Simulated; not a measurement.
# ScF3 (P-31c) at 2 levels of theory

One geometry, relaxed with PBE; plane waves with PAW potentials, scalar-relativistic. No spin polarisation. Gaps are the least over mesh and band path; pressure is positive in compression.

```yaml
crystal:
  lattice:
    - [5.34171, 0.00000, 0.00000]
    - [-2.67086, 4.62606, 0.00000]
    - [0.00000, 0.00000, 9.68257]
  atoms:
    - { symbol: Sc, position: [0.00000, 0.00000, 0.50000] }
    - { symbol: Sc, position: [0.00000, 0.00000, 0.00000] }
    - { symbol: Sc, position: [0.66667, 0.33333, 0.25000] }
    - { symbol: Sc, position: [0.33333, 0.66667, 0.75000] }
    - { symbol: F, position: [0.72715, 0.66309, 0.37730] }
    - { symbol: F, position: [0.93594, 0.27285, 0.37730] }
    - { symbol: F, position: [0.33691, 0.06406, 0.37730] }
    - { symbol: F, position: [0.66309, 0.93594, 0.62270] }
    - { symbol: F, position: [0.06406, 0.72715, 0.62270] }
    - { symbol: F, position: [0.27285, 0.33691, 0.62270] }
    - { symbol: F, position: [0.93594, 0.66309, 0.12270] }
    - { symbol: F, position: [0.72715, 0.06406, 0.12270] }
    - { symbol: F, position: [0.33691, 0.27285, 0.12270] }
    - { symbol: F, position: [0.66309, 0.72715, 0.87730] }
    - { symbol: F, position: [0.27285, 0.93594, 0.87730] }
    - { symbol: F, position: [0.06406, 0.33691, 0.87730] }
```

```csv
level,cutoff (eV),k mesh,gap (eV),pressure (GPa)
PBE,420,6×6×4,6.33,0.0
```

Question: What comes out on the same cell with r2SCAN?

Answer:
```tsv
level	cutoff (eV)	k mesh	gap (eV)	pressure (GPa)
r2SCAN	500	6×6×4	7.02	-2.8
```

It was reached by relaxing an invented guess, and it needn't be the stable form of this composition.

Wall times with 16 atoms in the input, where recorded: PBE cell relaxation, 69 s; PBE single point, 2.8 min; r2SCAN single point, 4.7 min. They ran on one thread of Arm Neoverse V2. Launch command: `dft run input.yaml --threads 1 --pin off --max-ram 2560MiB --backend cpu --events-out ev --progress --plain --runs-dir out`. Each time covers all that its run computed. The hosts were shared, so the times are rough. The program was a development build.
